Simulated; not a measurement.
Method: DFT PBE, scalar-relativistic, plane waves, PAW. All cells share a 420 eV cutoff and Γ-centred k meshes spaced about 0.3 Å⁻¹ or finer (0.25 for metals, 2π included). No spin polarisation.

Relaxed structures of SiSn₅, with energies over the first row. Coordination counts Sn atoms around Si (those within 1.25 times the shortest such distance or 1.15 times the sum of covalent radii; the shortest distance is added where it is long for a bond).

```csv
#,form,sites,V (Å³/atom),coordination,ΔE (meV/atom)
1,P-3m1,"Si 2d; Sn 2d, 2c, 2c, 2d, 2d",33.9,Si 1,0
2,P6/mmm,"Si 1a; Sn 2c, 2d, 1b",26.4,Si 8 from 3.0 Å,57
3,I-4m2,"Si 2a; Sn 4f, 4e, 2c",26.4,Si 6 from 3.0 Å,62
4,P-62m,"Si 1b; Sn 2d, 3f",25.9,Si 12 from 3.3 Å,109
5,R32,"Si 3b; Sn 6c, 9d",25.9,Si 12 from 3.3 Å,124
```

A further structure, relaxed alike:

```
Si Sn
1.0
     3.36387    1.94213    4.12835
    -3.36387    1.94213    4.12835
     0.00000   -3.88427    4.12835
Si Sn
1 5
Direct
  0.50000 0.50000 0.50000
  0.50000 0.50000 0.00000
  0.00000 0.50000 0.50000
  0.50000 0.00000 0.50000
  0.12450 0.12450 0.12450
  0.87550 0.87550 0.87550
```

Q: Place it among the others.

A: It is the highest, 144 meV/atom above row 1, with space group R-3m (No. 166) and 27.0 Å³/atom. Counting Sn atoms around Si, this cell has Si 6 and row 1 has Si 1. Around Si lie 6 Sn at 2.83 Å and 6 Sn at 3.92 Å; around Sn on a site of symmetry 2/m lie 2 Si at 2.83 Å, 6 Sn at 3.23–3.36 Å and 4 Sn at 3.70 Å; around Sn on a site of symmetry 3m lie 4 Sn at 3.08–3.23 Å, 6 Sn at 3.70 Å, 3 Si at 3.92 Å and 3 Sn at 4.02 Å.

Even the lowest cell shown lies +0.12 eV/atom against the elements' standard structures at this level. The k mesh leaves some 4 meV/atom of noise in the energy of each metallic cell. With atoms moved at random, row 2 went lower on a coarse mesh, which no converged run confirmed. With atoms moved at random, row 1 and row 3 came back. Row 4, row 5 and the further cell had no clear such test and can be saddle points. Some structure types and database cells were kept out of the candidates from the start, so a known form may be missing.

Wall time of the runs, where recorded: PBE cell relaxation (6 runs, 6 to 12 atoms), 12 s to 2.1 min each on one thread; PBE phonon run, 43 min on 3 threads. They ran on AMD EPYC 9R45 (Zen 5). Launch command of the longest: `dft run input.yaml --threads 3 --pin off --max-ram 7680MiB --backend cpu --events-out ev --progress --plain --runs-dir out`. The times give a sense of scale, and aren't a controlled comparison. The hosts were shared with other jobs. The program was a development build.
